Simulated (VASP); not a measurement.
TaTi:

```xyz
8
Lattice="3.2700 0.0000 0.0000 0.0000 3.2700 0.0000 0.0000 0.0000 13.0800" Properties=species:S:1:pos:R:3 pbc="T T T"
Ti    1.6350    0.0000    8.9925
Ti    0.0000    1.6350    7.3575
Ti    1.6350    0.0000    5.7225
Ti    0.0000    1.6350    4.0875
Ta    1.6350    0.0000   12.2625
Ta    0.0000    1.6350   10.6275
Ta    1.6350    0.0000    2.4525
Ta    0.0000    1.6350    0.8175
```

The cell was built by a generator and needn't be a form met in nature.

- Program: VASP 6.6.1
- Task: relaxation of cell and atoms
- Functional: PBE
- Potentials or basis: VASP PAW PBE potentials, release 64 (Ti_sv, Ta_pv)
- Cutoff: 520 eV
- k mesh: 5 × 5 × 2
- Occupations: gaussian, width 0.15 eV
- Spin: no spin polarisation

At the start: pressure 2.7 GPa; volume 17.48 Å³/atom.

**Question.** Where does the relaxation end?

**Answer.** Over 4 steps the energy falls by 4.6 meV/atom and the volume is 17.80 Å³/atom (+1.8 %); space group P4/nmm (No. 129, to 0.05 Å).

The path:
| step | energy change (eV) | largest force (eV/Å) | pressure (GPa) | volume (Å³) |
| --- | --- | --- | --- | --- |
| 1 | 0.0000 | 0.1898 | 2.65 | 139.86 |
| 2 | 0.0074 | 0.0972 | -3.58 | 145.80 |
| 3 | -0.0272 | 0.1425 | -0.41 | 142.61 |
| 4 | -0.0365 | 0.0799 | -0.24 | 142.42 |

Final structure:
```cif
data_structure
_symmetry_space_group_name_H-M 'P 1'
_symmetry_Int_Tables_number 1
_cell_length_a 3.3033
_cell_length_b 3.3033
_cell_length_c 13.0516
_cell_angle_alpha 90.000
_cell_angle_beta 90.000
_cell_angle_gamma 90.000
_cell_volume 142.42
loop_
_atom_site_label
_atom_site_type_symbol
_atom_site_fract_x
_atom_site_fract_y
_atom_site_fract_z
_atom_site_occupancy
Ti1 Ti 0.50000 0.00000 0.68785 1
Ti2 Ti 0.00000 0.50000 0.56176 1
Ti3 Ti 0.50000 0.00000 0.43824 1
Ti4 Ti 0.00000 0.50000 0.31215 1
Ta1 Ta 0.50000 0.00000 0.93663 1
Ta2 Ta 0.00000 0.50000 0.81179 1
Ta3 Ta 0.50000 0.00000 0.18821 1
Ta4 Ta 0.00000 0.50000 0.06336 1
```

Caveat: the k mesh is coarse (spacing up to 0.38 Å⁻¹), so the values aren't converged.

The PBE cell relaxation behind this (8 atoms in its input) took 5.3 min on one MPI rank of AMD EPYC 7R13 (Zen 3). The command was `mpirun -np 1 vasp_std > vasp.out`. The host was shared with other jobs.
